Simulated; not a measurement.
Theory: DFT PBE, scalar-relativistic, plane waves, PAW. All cells share a 420 eV cutoff and Γ-centred k meshes spaced at most about 0.3 Å⁻¹ (about 0.25 or finer for metals, 2π included). No spin polarisation.

These are static total energies at zero pressure.

Two forms of Hf₃GeW were relaxed alike.

A. Space group P6/mmm (No. 191), hexagonal, a = 5.737 Å, c = 4.896 Å. Around Hf lie 2 W at 2.87 Å and 4 Hf at 2.87 Å; Ge is surrounded by 2 W at 2.45 Å and 12 Hf at 3.77 Å; W is surrounded by 2 Ge at 2.45 Å and 6 Hf at 2.87 Å.

B. Space group Pm-3m (No. 221), cubic, a = 4.864 Å. Hf has 2 Ge at 2.43 Å, 4 W at 3.44 Å and 8 Hf at 3.44 Å; Ge has 6 Hf at 2.43 Å; W is surrounded by 12 Hf at 3.44 Å.

Problem. Which would you expect to be lower, and how large is the difference?

Solution. B is lower, by 127 meV/atom. A has space group P6/mmm (No. 191), 27.9 Å³/atom and no gap on its mesh; B has the antiperovskite type, space group Pm-3m (No. 221), 23.0 Å³/atom and no gap. Counting Hf or W atoms around Ge (for each partner element, those within 1.25 times its shortest distance or 1.15 times the sum of covalent radii, where it is the nearest in units of that sum or under 1.3; a plus sign parts groups by distance over the sum of covalent radii), A has Ge 2+12 and B has Ge 6. The denser one is the lower, and pressure would at first widen the difference. Even the lower one lies +0.89 eV/atom against the reference forms of the elements (uncorrected), so neither is stable at this level. Both come from invented guesses. The lowest form computed isn't among them: it has space group P-6m2 (No. 187), 22.2 Å³/atom and lies 0.52 eV/atom below the best shown.

Spin–orbit coupling, which can matter for Hf and W, is left out. Cells relaxed within their symmetry can be saddle points. Some types were kept out of the candidates beforehand, so the set may lack a known form.
